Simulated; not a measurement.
## W started on an In site in bixbyite In2O3, 80 atoms, charge +3

These are results of DFT, PBEsol, PAW, plane waves, not measurements.

Command:

```sh
dft run in.yaml --threads 8 --pin off --max-ram 118750MiB --runs-dir r --events-out ev --progress --plain --backend cuda --devices 0,
```

The input less its lattice and atoms:

```yaml
crystal:
  symmetry: { detect: false }
kpoints:
  mp_grid: { grid: [1, 1, 1], shift: [0.25, 0.25, 0.25] }
hamiltonian:
  xc: pbesol
total_charge: 3
scf:
  occupations: { method: fermi_dirac, width: 0.01 }
relax:
  f_tol: 0.03
  max_steps: 80
  escape_saddle: false
  adjacent_minimum: "off"
output:
  forces: true
  eigenvalues: true
  populations: true
  charged_corrections: { epsilon: 9 }
```

Start:

```
In O W
1.0
    10.16144    0.00000    0.00000
     0.00000   10.16144    0.00000
     0.00000    0.00000   10.16144
In O W
31 48 1
Direct
  0.25018 0.25110 0.25338
  0.46780 0.00147 0.24954
  0.03563 0.00080 0.74417
  0.25003 0.46828 0.99507
  0.75219 0.03261 0.00666
  0.00131 0.24714 0.46721
  0.00068 0.74778 0.03546
  0.03266 0.50350 0.24858
  0.24937 0.03482 0.49601
  0.49729 0.24979 0.03342
  0.75244 0.53616 0.99791
  0.24387 0.96701 0.00204
  0.49453 0.24950 0.53155
  0.53613 0.99786 0.74991
  0.96728 0.00166 0.25063
  0.75049 0.24811 0.25083
  0.74600 0.46706 0.49881
  0.25361 0.53285 0.50145
  0.99989 0.75208 0.53899
  0.99956 0.25149 0.96557
  0.25292 0.74867 0.25254
  0.49907 0.74979 0.46083
  0.24969 0.25107 0.74920
  0.46516 0.49948 0.75148
  0.75033 0.75065 0.75438
  0.25343 0.75090 0.74853
  0.75121 0.75294 0.25030
  0.74923 0.25044 0.75495
  0.96758 0.50510 0.75428
  0.74732 0.96373 0.50266
  0.49516 0.75342 0.96594
  0.39141 0.15760 0.38545
  0.61271 0.34519 0.38210
  0.10702 0.15237 0.61843
  0.38274 0.38943 0.15680
  0.38186 0.61501 0.34455
  0.61798 0.10957 0.14978
  0.15568 0.38703 0.38977
  0.34781 0.38091 0.61449
  0.15464 0.61809 0.11138
  0.11072 0.34689 0.11535
  0.11886 0.11132 0.34656
  0.34462 0.11875 0.10732
  0.60713 0.65585 0.11765
  0.39072 0.84813 0.12119
  0.84570 0.88281 0.10800
  0.65411 0.38394 0.11001
  0.88892 0.11103 0.84333
  0.65524 0.11766 0.60570
  0.84643 0.12165 0.38608
  0.38329 0.11091 0.65316
  0.89238 0.34538 0.61395
  0.89160 0.15560 0.11868
  0.88018 0.38972 0.34339
  0.88447 0.60929 0.15430
  0.10689 0.84321 0.88468
  0.11463 0.60910 0.65356
  0.11559 0.38910 0.84509
  0.11215 0.65149 0.38267
  0.61812 0.88688 0.34389
  0.11604 0.88961 0.15357
  0.34644 0.88305 0.38656
  0.15357 0.88294 0.61113
  0.34766 0.61496 0.88811
  0.39364 0.34609 0.88209
  0.60765 0.15526 0.88139
  0.15674 0.11341 0.89029
  0.88945 0.65564 0.88426
  0.88076 0.89213 0.65233
  0.65277 0.88112 0.88970
  0.61065 0.84459 0.62155
  0.39083 0.65455 0.61866
  0.88718 0.84369 0.37933
  0.61906 0.60633 0.84865
  0.62078 0.39235 0.65566
  0.38202 0.88663 0.84730
  0.84428 0.61640 0.61260
  0.65486 0.61860 0.39019
  0.84731 0.38249 0.88869
  0.53249 0.50059 0.24942
```

Steps:

```csv
step,energy less the first (eV),largest force component (eV/Å)
start,0.000,3.315
1,-4.926,1.578
2,-5.539,1.324
3,-5.902,0.138
4,-5.918,0.060
5,-5.919,0.013
```

End:

```
In O W
1.0
    10.16144    0.00000    0.00000
     0.00000   10.16144    0.00000
     0.00000    0.00000   10.16144
In O W
31 48 1
Direct
  0.24697 0.24571 0.25176
  0.46974 0.00028 0.25004
  0.03487 0.00027 0.75001
  0.24455 0.47100 0.99401
  0.75286 0.03302 0.99809
  0.99981 0.24826 0.46825
  0.99981 0.75227 0.03182
  0.03436 0.50028 0.25004
  0.25081 0.03281 0.50108
  0.50277 0.24533 0.03002
  0.75422 0.52943 0.99764
  0.25081 0.96769 0.99895
  0.49563 0.24945 0.53686
  0.53394 0.00025 0.74999
  0.96693 0.00030 0.24999
  0.75595 0.24983 0.24535
  0.75425 0.47103 0.50240
  0.24456 0.52959 0.50605
  0.00242 0.75153 0.53484
  0.00238 0.24906 0.96517
  0.24699 0.75485 0.24826
  0.50275 0.75515 0.46994
  0.24975 0.24854 0.75241
  0.46803 0.50026 0.75004
  0.75217 0.75244 0.75344
  0.24975 0.75198 0.74763
  0.75603 0.75074 0.25468
  0.75216 0.24809 0.74657
  0.96586 0.50028 0.75002
  0.75288 0.96754 0.50194
  0.49563 0.75108 0.96317
  0.39282 0.15512 0.38209
  0.58760 0.36755 0.36420
  0.11066 0.15434 0.61871
  0.39447 0.40503 0.16774
  0.39473 0.59579 0.33243
  0.62060 0.11429 0.15488
  0.15358 0.38116 0.38936
  0.34499 0.38178 0.61500
  0.15357 0.61937 0.11068
  0.11743 0.34734 0.11757
  0.11828 0.10803 0.34756
  0.34850 0.12224 0.11169
  0.58763 0.63287 0.13577
  0.39278 0.84548 0.11789
  0.84398 0.88062 0.11130
  0.64767 0.39034 0.11829
  0.88289 0.10963 0.84488
  0.65277 0.12034 0.60602
  0.84398 0.11992 0.38859
  0.38159 0.10982 0.65567
  0.89012 0.34765 0.61712
  0.89323 0.15479 0.11669
  0.87694 0.39113 0.34583
  0.87694 0.60945 0.15422
  0.11061 0.84613 0.88134
  0.11681 0.61063 0.65549
  0.11681 0.38986 0.84457
  0.11758 0.65325 0.38250
  0.62061 0.88609 0.34513
  0.11827 0.89257 0.15251
  0.34854 0.87835 0.38832
  0.15588 0.88199 0.60875
  0.34499 0.61874 0.88493
  0.38993 0.34919 0.89082
  0.61238 0.15407 0.87964
  0.15590 0.11857 0.89143
  0.89020 0.65291 0.88287
  0.88284 0.89089 0.65513
  0.65282 0.88016 0.89402
  0.61231 0.84638 0.62040
  0.39000 0.65139 0.60927
  0.89330 0.84587 0.38333
  0.61769 0.60937 0.85484
  0.61765 0.39118 0.64520
  0.38158 0.89077 0.84435
  0.84470 0.62177 0.60993
  0.64775 0.61001 0.38161
  0.84475 0.37881 0.89003
  0.52854 0.50025 0.25001
```

Self-consistency was reached.

Time: 11 s of wall time on one NVIDIA GB300 with 8 processor threads, on a host shared with other runs; peak host memory 2.2 GiB.

**Question.** How much energy did the relaxation gain, and which atom moved most?

**Answer.** 5.92 eV in 5 steps, from a start with small random displacements; atom 33 (O) moved 0.39 Å, the median atom 0.06 Å (drift of the whole cell removed).

The one k point has no symmetry partners, which can distort the end along one axis.
